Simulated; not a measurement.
# MgF2: rattling a relaxed structure

The cell was found from a structure generator's guess, not taken from experiment.

Level of theory: DFT PBE, scalar-relativistic, plane waves, PAW. Settings: cutoff 420 eV, Γ-centred mesh 6×4×6 on the computed 12-atom cell, Gaussian smearing of 0.02 eV; no spin polarisation.

The cell below (12 atoms, space group Pbcn (No. 60)) is relaxed within its symmetry.

```
Mg F
1.0
     4.66203    0.00000    0.00000
     0.00000    5.64410    0.00000
     0.00000    0.00000    5.12289
Mg F
4 8
Direct
  0.00000 0.65698 0.75000
  0.50000 0.84302 0.25000
  0.00000 0.34302 0.25000
  0.50000 0.15698 0.75000
  0.72819 0.11610 0.41764
  0.77181 0.38390 0.91764
  0.22819 0.38390 0.58236
  0.27181 0.11610 0.08236
  0.27181 0.88390 0.58236
  0.22819 0.61610 0.08236
  0.77181 0.61610 0.41764
  0.72819 0.88390 0.91764
```

For the test it was strained at random (σ = 1.5 % a component), the atoms were moved at random (σ = 0.15 Å), and all was relaxed again on a coarse 4×4×4 mesh (in the run’s order of axes) with 0.10 eV smearing, with no symmetry imposed.

Question: Is the structure stable against such a distortion?

Answer: It returns, within 1 meV/atom of the unmoved cell on that mesh and with the same symmetry when read at 0.1 Å. So it is stable against the distortions that fit this cell and that this random move excites. Modes that don't fit the cell aren't tested.

Wall time of the runs with 12 atoms in the input, where recorded: PBE single point, 11 s; PBE cell relaxation (2 runs), 3.2 to 4.3 min each. They ran on one thread of Arm Neoverse V1. Launch command: `dft run input.yaml --threads 1 --pin off --max-ram 2560MiB --backend cpu --events-out ev --progress --plain --runs-dir out`. This isn't a like-for-like benchmark. The hosts were shared, so the times are rough. The program was a development build.
